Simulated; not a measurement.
Level of theory: DFT PBE, scalar-relativistic, plane waves, PAW. Settings: cutoff 420 eV, Γ-centred meshes spaced at most about 0.3 Å⁻¹, and about 0.25 Å⁻¹ or finer for metals (2π included), Gaussian smearing. No spin polarisation.

All energies are static (0 K, no zero-point motion).

Question: Which of these relaxed structures of GaSn3Te3N is the lowest in energy?
A.

```
CELL_PARAMETERS angstrom
4.05821 2.34301 4.89961
-4.05821 2.34301 4.89961
0.00000 -4.68601 4.89961
ATOMIC_POSITIONS crystal
Ga 0.24793 0.24793 0.24793
Sn 0.73333 0.29117 0.73333
Sn 0.73333 0.73333 0.29117
Sn 0.29117 0.73333 0.73333
Te 0.97665 0.46571 0.97665
Te 0.97665 0.97665 0.46571
Te 0.46571 0.97665 0.97665
N 0.54788 0.54788 0.54788
```

B.

```
CELL_PARAMETERS angstrom
6.28690 0.00000 0.00000
-3.14345 5.44462 0.00000
0.00000 0.00000 6.10346
ATOMIC_POSITIONS crystal
Ga 0.00000 0.00000 0.50000
Sn 0.50000 0.00000 0.50000
Sn 0.00000 0.50000 0.50000
Sn 0.50000 0.50000 0.50000
Te 0.50000 0.00000 0.00000
Te 0.00000 0.50000 0.00000
Te 0.50000 0.50000 0.00000
N 0.00000 0.00000 0.00000
```

Answer: A. The other, B, lies 0.53 eV/atom higher. Forms: A R3m; B P6/mmm. Counting N or Te atoms around Ga and Sn (for each partner element, those within 1.25 times its shortest distance or 1.15 times the sum of covalent radii, where it is the nearest in units of that sum or under 1.3; the shortest distance is added where it is long for a bond): A has Ga 3, Sn 4; B has Ga 2 from 3.1 Å, Sn 2. Both come from invented guesses. Even the lowest of the cells shown lies +0.13 eV/atom against the elements.

These runs have no spin–orbit coupling, which can matter for Te. Cells relaxed within their symmetry can be saddle points. Some structure types and database cells were kept out of the candidates from the start, so a known form may be missing.
